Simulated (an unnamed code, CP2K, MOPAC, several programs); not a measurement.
Energy against volume for an ordered 4-atom cell of In₂AsN on the zincblende lattice (P-4m2), at fixed shape and fractional coordinates, computed by several methods (PBE and r2SCAN, where shown, with plane waves in the unnamed code); the cell shown is that of r2SCAN. With free coordinates or axes held, a curve is too stiff, and on another method's shape its minimum isn't the method's own volume. It is tetragonal, P-4m2 (No. 115); a = 3.929 Å, c = 5.523 Å in the conventional setting, 21.31 Å³ an atom. Around N lie 4 In at 2.25 Å; around In lie 2 N at 2.25 Å and 2 As at 2.57 Å; around As lie 4 In at 2.57 Å. The structure was generated, not taken from experiment, and needn't be the ground state; spin polarisation is off. Energies count from each curve's lowest point; fits are third-order Birch-Murnaghan.

Space group P-4m2 (No. 115). a = 3.929 Å, b = 3.929 Å, c = 5.523 Å, α = 90.00°, β = 90.00°, γ = 90.00°
```tsv
atom	site	symmetry	x	y	z
N	1a	-4m2	0.0000	0.0000	0.0000
In	2g	2mm.	0.0000	0.5000	0.8003
As	1c	-4m2	0.5000	0.5000	0.5000
```

Problem. r2SCAN, on the shape of its own relaxed cell, gives

| V (Å³/atom) | E (meV/atom) |
| --- | --- |
| 20.036 | 23.03 |
| 20.675 | 5.38 |
| 21.315 | 0.00 |
| 21.954 | 4.95 |
| 22.594 | 18.62 |

What equilibrium volume and bulk modulus follow?

Solution. V₀ = 21.31 Å³ an atom and B₀ = 86 GPa.

PBE, on the shape of its own relaxed cell:
```csv
V (Å³/atom),E (meV/atom)
20.740,20.64
21.402,4.92
22.064,0.00
22.725,4.21
23.387,16.02
```
V₀ = 22.07 Å³ an atom and B₀ = 73 GPa.

Problem. PBE/SZV (CP2K), on the shape of the cell shown, gives
```csv
V (Å³/atom),E (meV/atom)
18.757,267.21
20.036,116.53
21.315,33.76
22.594,0.00
23.872,1.96
```
What equilibrium volume and bulk modulus follow?

Solution. V₀ = 23.14 Å³ an atom and B₀ = 70 GPa.

light PBE (260 eV and a coarse mesh), on the shape of the cell shown:

| V (Å³/atom) | E (meV/atom) |
| --- | --- |
| 19.610 | 140.24 |
| 20.462 | 62.73 |
| 21.315 | 7.57 |
| 22.167 | 6.60 |
| 23.020 | 29.62 |
| 23.872 | 0.00 |

The points scatter about the fit by more than 0.3 meV an atom, since at so low a cutoff the number of plane waves jumps with the volume, so no fit is quoted.

Problem. PM7 (MOPAC), on the shape of the cell shown, as a cluster of 72 atoms at the zone centre, gives

| V (Å³/atom) | E (meV/atom) |
| --- | --- |
| 18.757 | 56.31 |
| 20.036 | 0.00 |
| 21.315 | 23.41 |
| 22.594 | 104.41 |
| 23.872 | 230.32 |

What equilibrium volume and bulk modulus follow?

Solution. V₀ = 20.25 Å³ an atom and B₀ = 148 GPa.

Wall time of the runs, where recorded: PBE single point in the unnamed code (11 runs, 4 atoms), 0.63 to 3.8 s each on 2 threads; r2SCAN single point in the unnamed code (5 runs, 4 atoms), 8.2 to 10 s each on 2 threads. They ran on Arm Neoverse V1. Each time covers all that its run computed. The hosts were shared with other jobs. The unnamed code was a development build.
